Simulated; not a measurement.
## La₆YO under compression: one row to predict

It was reached by relaxing an invented guess, and it needn't be the stable form of this composition.

Method: DFT PBE, scalar-relativistic, plane waves, PAW. The final run on the 8-atom cell used 420 eV, a Γ-centred 6×6×6 mesh, 0.10 eV smearing and no spin polarisation.

```
La Y O
1.0
     4.97981    2.87510    3.03378
    -4.97981    2.87510    3.03378
     0.00000   -5.75019    3.03378
La Y O
6 1 1
Direct
  0.56423 0.15452 0.29602
  0.15452 0.29602 0.56423
  0.70398 0.43577 0.84548
  0.84548 0.70398 0.43577
  0.43577 0.84548 0.70398
  0.29602 0.56423 0.15452
  0.00000 0.00000 0.00000
  0.50000 0.50000 0.50000
```

The cell was set to several volumes, with shape and atoms relaxed at each where symmetry leaves them free. Pressure is positive in compression, and energies count from the lowest row. No row has a gap on its mesh.

```tsv
row	V (Å³/atom)	P (GPa)	ΔE (meV/atom)
1	28.668	4.74	54.4
2	29.645	3.39	29.9
3	30.622	?	?
4	31.600	1.03	3.2
5	32.577	0.01	0.0
6	33.554	-0.91	2.8
7	34.532	-1.73	10.8
8	35.835	-2.68	28.9
```

Problem. Find B = −V·ΔP/ΔV from rows 4 and 6 and from rows 1 and 2, and from the two its slope B′ and its value B0 at zero pressure.

Solution. Rows 4 and 6 give −(31.600 + 33.554)/2 × (-0.91 − (1.03))/(33.554 − 31.600) = 32.3 GPa at a mean pressure of 0.06 GPa. Rows 1 and 2 give −(28.668 + 29.645)/2 × (3.39 − (4.74))/(29.645 − 28.668) = 40.3 GPa at a mean pressure of 4.07 GPa. So B′ = (40.3 − 32.3)/(4.07 − (0.06)) = 2.00 and B0 = 32.3 − 2.00 × (0.06) = 32.2 GPa. A third-order Birch–Murnaghan fit to all the energies gives B0 = 32.2 GPa and B′ = 2.2.

Problem. Estimate the pressure and energy of row 3.

Solution. From row 5, V0 = 32.577 × (1 + (0.01)/32.2) = 32.587 Å³/atom. Murnaghan's form P = (B0/B′)·[(V0/V)^B′ − 1] gives (32.2/2.00) × [(32.587/30.622)^2.00 − 1] = 2.13 GPa; the computed pressure is 2.16 GPa, so the estimate is off by -0.03 GPa. The work of compression from row 4, with the mean of the two pressures, gives ΔE = 3.2 + (2.13 + 1.03)/2 × (31.600 − 30.622)/160.2 × 1000 = 12.8 meV/atom (1 eV/Å³ = 160.2 GPa); the computed value is 13.0 meV/atom.

The cell is a metal run without spin; a magnetic state may lie lower. All volumes keep the k mesh of the relaxed cell. Symmetry constrained the relaxation, so the result can be a saddle point.

Wall times with 8 atoms in the input, where recorded: PBE cell relaxation (2 runs), 29 s to 3.7 min each; PBE fixed-volume relaxation (7 runs), 3.1 to 3.7 min each. They ran on one thread of Intel Xeon Platinum 8375C (Ice Lake). Launch command: `dft run input.yaml --threads 1 --pin off --max-ram 2560MiB --backend cpu --events-out ev --progress --plain --runs-dir out`. This isn't a like-for-like benchmark. The hosts were shared, and the program was a development build.
